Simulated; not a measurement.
Level of theory: DFT PBE, scalar-relativistic, plane waves, PAW, and for the lanthanide a 4f-in-core norm-conserving potential. All cells share a 630 eV cutoff and Γ-centred k meshes spaced about 0.3 Å⁻¹ or finer (0.25 for metals, 2π included). No spin polarisation.

Temperature and zero-point effects are left out.

Two relaxed structures of Ca₄Dy:

A.

```yaml
crystal:
  lattice:
    - [4.71059, 0.00000, 0.00000]
    - [0.00000, 4.71059, 0.00000]
    - [0.00000, 0.00000, 9.19160]
  atoms:
    - { symbol: Ca, position: [0.00000, 0.50000, 0.50000] }
    - { symbol: Ca, position: [0.50000, 0.00000, 0.50000] }
    - { symbol: Ca, position: [0.00000, 0.00000, 0.18861] }
    - { symbol: Ca, position: [0.00000, 0.00000, 0.81139] }
    - { symbol: Dy, position: [0.50000, 0.50000, 0.00000] }
```

B.

```yaml
crystal:
  lattice:
    - [5.02569, -6.09917, 0.00000]
    - [5.02569, 6.09917, 0.00000]
    - [0.00000, 0.00000, 3.59526]
  atoms:
    - { symbol: Ca, position: [0.32428, 0.32428, 0.00000] }
    - { symbol: Ca, position: [0.24920, 0.75080, 0.50000] }
    - { symbol: Ca, position: [0.75080, 0.24920, 0.50000] }
    - { symbol: Ca, position: [0.67572, 0.67572, 0.00000] }
    - { symbol: Dy, position: [0.00000, 0.00000, 0.00000] }
```

Problem. Which is lower in energy, and by how much?

Solution. A is lower, by 22 meV/atom. A has space group P4/mmm (No. 123), 40.8 Å³/atom and no gap on its mesh; B has space group Cmmm (No. 65), 44.1 Å³/atom and no gap. Counting all near atoms (those within 1.25 times the shortest distance at each site; a plus sign parts nearer from farther groups; a slash parts the counts of unlike sites), A has Ca 4+4/9, Dy 8 and B has Ca 4+4, Dy 8. The denser one is the lower, and pressure would at first widen the difference. Even the lower one lies +0.38 eV/atom against the reference forms of the elements (uncorrected), so neither is stable at this level. In A, Ca on a site of symmetry mmm has 4 Ca at 3.33 Å and 4 Ca at 3.71 Å; around Ca on a site of symmetry 4mm lie 1 Ca at 3.47 Å, 4 Ca at 3.71 Å and 4 Dy at 3.76 Å; Dy has 8 Ca at 3.76 Å. In B, Ca on a site of symmetry 2mm is surrounded by 1 Dy at 3.26 Å, 3 Ca at 3.53–3.60 Å and 4 Ca at 3.96 Å; Ca on a site of symmetry m2m is surrounded by 2 Dy at 3.53 Å, 2 Ca at 3.60 Å and 4 Ca at 3.96 Å; Dy is surrounded by 2 Ca at 3.26 Å, 4 Ca at 3.53 Å and 2 Dy at 3.60 Å. Both come from trial cells of a structure search.

The k mesh leaves some 4 meV/atom of noise in the energy of each metallic cell. A has imaginary phonons (to 88i cm⁻¹), so it is a saddle point at this level. Other cells relaxed within their symmetry can be saddle points.

The lanthanide is trivalent by construction, without f bands, f moments or other valences.

Wall-clock times, where recorded: PBE cell relaxation (2 runs, 5 atoms), 3.7 to 3.8 min each on one thread; PBE phonon run, 23 min on 3 threads. They ran on Arm Neoverse N1. Launch command of the longest: `dft run input.yaml --threads 3 --pin off --max-ram 8448MiB --backend cpu --events-out ev --progress --plain --runs-dir out`. Each time covers all that its run computed. The hosts were shared, so the times are rough. The program was a development build.
